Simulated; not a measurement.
# Relaxing PbCl₃

The calculation used an electronic-structure code, DFT PBE, scalar-relativistic, plane waves, PAW. Cutoff 420 eV, Γ-centred k mesh, Gaussian smearing, no spin polarisation in the final step.

The start puts PbCl₃ on the A15 structure type (Pm-3n, No. 223), with Pb in place of Si, Cl in place of Cr, at a guessed volume.

```yaml
crystal:
  lattice:
    - [6.08202, 0.00000, 0.00000]
    - [0.00000, 6.08202, 0.00000]
    - [0.00000, 0.00000, 6.08202]
  atoms:
    - { symbol: Pb, position: [0.00000, 0.00000, 0.00000] }
    - { symbol: Pb, position: [0.50000, 0.50000, 0.50000] }
    - { symbol: Cl, position: [0.00000, 0.50000, 0.25000] }
    - { symbol: Cl, position: [0.00000, 0.50000, 0.75000] }
    - { symbol: Cl, position: [0.25000, 0.00000, 0.50000] }
    - { symbol: Cl, position: [0.75000, 0.00000, 0.50000] }
    - { symbol: Cl, position: [0.50000, 0.75000, 0.00000] }
    - { symbol: Cl, position: [0.50000, 0.25000, 0.00000] }
```

Cell and atoms relax at zero pressure; the relaxation can't lower the symmetry of the start. After a coarse first stage the cell is made exact in the group found at 0.06 Å.

The zero of energy is the elements' standard structures at the same level (Cl₂ as a molecule); no fitted shifts are applied.

**Question.** What does it relax into?

**Answer.** It keeps Pm-3n (No. 223). The result has the A15 structure. Conventional cell: a = 5.744 Å. Pb is coordinated by 12 Cl at 3.21 Å; Cl is coordinated by 2 Cl at 2.87 Å, 4 Pb at 3.21 Å and 8 Cl at 3.52 Å.

```xyz
8
Lattice="5.7437 0.0000 0.0000 0.0000 5.7437 0.0000 0.0000 0.0000 5.7437" Properties=species:S:1:pos:R:3 pbc="T T T"
Pb    0.0000    0.0000    0.0000
Pb    2.8718    2.8718    2.8718
Cl    0.0000    2.8718    1.4359
Cl    0.0000    2.8718    4.3077
Cl    1.4359    0.0000    2.8718
Cl    4.3077    0.0000    2.8718
Cl    2.8718    4.3077    0.0000
Cl    2.8718    1.4359    0.0000
```

**Question.** What are its volume, energy, density and gap?

**Answer.** The volume per atom is 23.69 Å³, the density is 5.50 g/cm³ and the energy over the elements is -0.70 eV/atom. The gap on the 8×8×8 mesh is 0 eV (a metal).

The final run used a 8×8×8 mesh on its 8-atom cell and 0.10 eV smearing. The k mesh leaves about 4 meV/atom of noise in metals. Spin–orbit coupling is left out. Symmetry constrained the relaxation, so the result can be a saddle point.

Cost: 3 runs of about 1.9 core-minutes in all, on Arm Neoverse V1 (shared hosts).